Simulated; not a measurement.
The cell is InGaN₂ as one 8-atom ordering (Pmn2_1) on the wurtzite lattice; cell and atoms were relaxed with r2SCAN. The symmetry is Pmn2_1 (No. 31, orthorhombic); a = 3.348 Å, b = 5.892 Å, c = 5.409 Å in the conventional setting, 13.34 Å³ an atom. Ga has 4 N at 1.93–2.00 Å; In has 4 N at 2.13–2.17 Å; N has 3 Ga at 1.98–2.00 Å and 1 In at 2.17 Å; N has 1 Ga at 1.93 Å and 3 In at 2.13–2.15 Å.

```cif
data_structure
_symmetry_space_group_name_H-M 'Pmn2_1'
_symmetry_Int_Tables_number 31
_cell_length_a 3.3479
_cell_length_b 5.8922
_cell_length_c 5.4089
_cell_angle_alpha 90.000
_cell_angle_beta 90.000
_cell_angle_gamma 90.000
_cell_volume 106.70
loop_
_atom_site_label
_atom_site_type_symbol
_atom_site_symmetry_multiplicity
_atom_site_Wyckoff_symbol
_atom_site_fract_x
_atom_site_fract_y
_atom_site_fract_z
_atom_site_occupancy
Ga1 Ga 2 a 0.00000 0.08041 0.00349 1
In1 In 2 a 0.50000 0.59460 0.00274 1
N1 N 2 a 0.00000 0.05906 0.63749 1
N2 N 2 a 0.50000 0.60639 0.60628 1
```

3 runs of a PAW code on this cell differ in the functional (and in the settings that go with it). Levels are in eV from each run's valence top; v1 is the last filled band, c1 the first empty one.

Run A, mean stress -1.0 GPa (compression positive):
```tsv
point	v5	v3	v1	c1	c2	c3
Γ	-1.19	-0.22	0.00	2.20	4.92	6.58
X	-3.87	-2.18	-1.95	7.06	7.06	7.64
S	-2.89	-2.14	-1.12	6.17	6.17	6.38
Y	-1.59	-0.89	-0.26	4.80	4.93	6.73
Z	-1.87	-0.79	-0.48	4.83	4.83	5.81
U	-3.34	-2.04	-1.21	6.83	6.83	7.09
```

Run B, mean stress 0.0 GPa (compression positive):
```tsv
point	v5	v3	v1	c1	c2	c3
Γ	-1.15	-0.25	0.00	0.78	3.38	4.96
X	-3.66	-2.06	-1.83	5.47	5.47	6.06
S	-2.74	-2.02	-1.07	4.66	4.66	4.85
Y	-1.46	-0.86	-0.23	3.26	3.37	5.15
Z	-1.78	-0.77	-0.44	3.28	3.28	4.35
U	-3.14	-1.95	-1.16	5.31	5.31	5.54
```

Run C, mean stress -0.9 GPa (compression positive):
```tsv
point	v5	v3	v1	c1	c2	c3
Γ	-1.19	-0.24	0.00	1.54	4.19	5.84
X	-3.83	-2.16	-1.93	6.31	6.31	6.90
S	-2.87	-2.12	-1.11	5.44	5.44	5.64
Y	-1.57	-0.89	-0.25	4.07	4.19	5.99
Z	-1.85	-0.79	-0.47	4.10	4.10	5.09
U	-3.30	-2.03	-1.20	6.09	6.09	6.35
```

Problem. Match the runs to r2SCAN, HSE06, PBE0.

Solution. A is PBE0, B is r2SCAN, C is HSE06. In order of the gap: r2SCAN 0.78, HSE06 1.54, PBE0 2.20 eV. The stress vanishes for r2SCAN, which relaxed the cell.

Spin-unpolarised throughout. Whether this structure exists isn't addressed.

No spin-orbit coupling is included; it can move band edges with weight on the heavy atoms by tenths of an eV.

The program warns that its thresholds are loose for a hybrid's stress.

The meshes of the hybrids are coarse, so their gaps aren't converged to the digits shown.

Wall-clock times with 8 atoms in the input: PBE band structure, 18 s; r2SCAN single point, 22 s; PBE relaxation, 50 s; r2SCAN relaxation, 84 s; HSE06 single point, 2.4 min; PBE0 single point, 2.6 min. They ran on 4 threads of Arm Neoverse V1. Launch command: `dft run input.yaml --threads 4 --pin off --max-ram 6451MiB --backend cpu --events-out ev --progress --plain --runs-dir out`. The times give a sense of scale, and aren't a controlled comparison. The hosts were shared, so the times are rough. The program was a development build.
